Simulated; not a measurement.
## Run, NaLuSe2

Input file of the program:

```yaml
crystal:
  lattice:
    - [2.014378, 3.489005, 0.0]
    - [-2.014378, 3.489005, 0.0]
    - [0.0, -2.326, 6.807627]
  atoms:
    - { symbol: Lu, position: [0.0, 0.0, 0.0] }
    - { symbol: Se, position: [0.25716, 0.25716, 0.77148] }
    - { symbol: Se, position: [0.74284, 0.74284, 0.22852] }
    - { symbol: Na, position: [0.5, 0.5, 0.5] }
  symmetry: { tolerance: 0.0003 }
kpoints:
  mp_grid: { grid: [7, 7, 7], shift: [0, 0, 0] }
  band_path:
    path:
      - [0.0, 0.0, 0.0]
      - [0.0, 0.0, 0.5]
      - [0.31387624, -0.31387624, 0.5]
      - [0.31387624, -0.37224752, 0.18612376]
      - [0.5, 0.0, 0.0]
      - [0.0, 0.0, 0.0]
      - [0.34306188, -0.34306188, 0.0]
      - [0.31387624, -0.34306188, 0.34306188]
      - [0.0, -0.5, 0.5]
      - [0.0, 0.0, 0.0]
    npoints: 6
magnetization:
  spin_polarized: false
scf:
  occupations: { method: cold, width: 0.0118 }
  lower_state_search: "off"
  max_iter: 200
hamiltonian:
  pseudopotentials: { kind: paw }
  xc: r2scan
basis:
  ecutwfc: 500
  fft_grid_basis: typed
output:
  forces: true
  stress: true
  eigenvalues: true
  bader: true
  populations: true
  elf: true
  write_potential: true
  volumetric_format: npy
  dos:
    e_range: [-12, 8]
    de: 0.05
    projected: { site_lists: { Lu: [Lu], Na: [Na], Se: [Se] } }
checkpoint:
  read: saved_state
```

The run starts from an earlier solution of this cell. 

Parts of the output:

```
SCF iter   1: F=—  Δρ=8.99e-4  dr2=7.52e-4  dr2_τ=1.55e-4
SCF iter   2: F=—  S|Δr|=    0.00e0  Δρ=4.87e-4  dr2=2.16e-4  dr2_τ=3.00e-5
SCF iter   3: F=—  S|Δr|=    0.00e0  Δρ=1.75e-4  dr2=3.54e-5  dr2_τ=3.25e-6
SCF iter   4: F=—  S|Δr|=    0.00e0  Δρ=9.13e-5  dr2=9.37e-6  dr2_τ=6.12e-7
SCF iter   5: F=—  S|Δr|=    0.00e0  Δρ=3.20e-5  dr2=1.04e-6  dr2_τ=8.02e-8
SCF iter   6: F=—  S|Δr|=    0.00e0  Δρ=1.30e-5  dr2=1.45e-7  dr2_τ=1.56e-8
SCF iter   7: F=-27196.3098 eV  S|Δr|=    0.00e0  Δρ=2.93e-6  dr2=1.01e-8  dr2_τ=9.05e-10
Free energy (F): -27196.3098 eV
Harris-Foulkes:  -27196.3098 eV  (|F-HF|=2.54e-9)
Internal energy: -27196.3098 eV  (E = F + TS)
E sigma→0 (E₀):  -27196.3098 eV
Fermi energy:    9.3720 eV
--- Per-component energies (eV) ---
  E_band       = -1052.0241
  E_kinetic    = 781.3726
  E_local      = -13961.8402  (includes V_loc(G=0)·N_el)
  E_nonlocal   = -506.8351
  E_hartree    = 6220.0978
  E_xc         = -451.5781
  E_vxc        = -563.3359  (∫ρ·V_xc dr)
  E_paw        = -11499.5480  (= ΣΔE_a)
  E_vpaw       = 727.3693  (= ΣTr[D̂ρ^β])
  E_aug_tail   = -0.0004  (compensation charges beyond the density's cutoff)
  E_vtau       = 31.0508  (kinetic-family band-sum trace: ∫τ·v_τ [+ j·A + Jᵃ·Aᵃ] dr)
  E_ewald      = -7775.1002
  E_core_change = -2.8783  (= ΣΔE_core)
  E_smearing   =  0.0000  (= −TS)
--- Stress (GPa, compression-positive) ---
        1.1335       0.0000       0.0000
        0.0000       1.1335       0.0000
        0.0000       0.0000       1.5826
  P = ⅓ Tr σ = 1.2832 GPa (12.832 kbar)
--- Bader charges: 4 sites ---
  site symbol  charge [e]  shift [e]
     0     Lu      1.9257     0.0003
     1     Se     -1.3924     0.0002
     2     Se     -1.3924     0.0002
     3     Na      0.8591     0.0002
```

Origin: a known structure type with other elements, at an estimated volume, so it need not be a known compound.

Run time: the run behind this (4 atoms in its input) took 39 s of wall time on one thread (processor not recorded). The program was a development build.
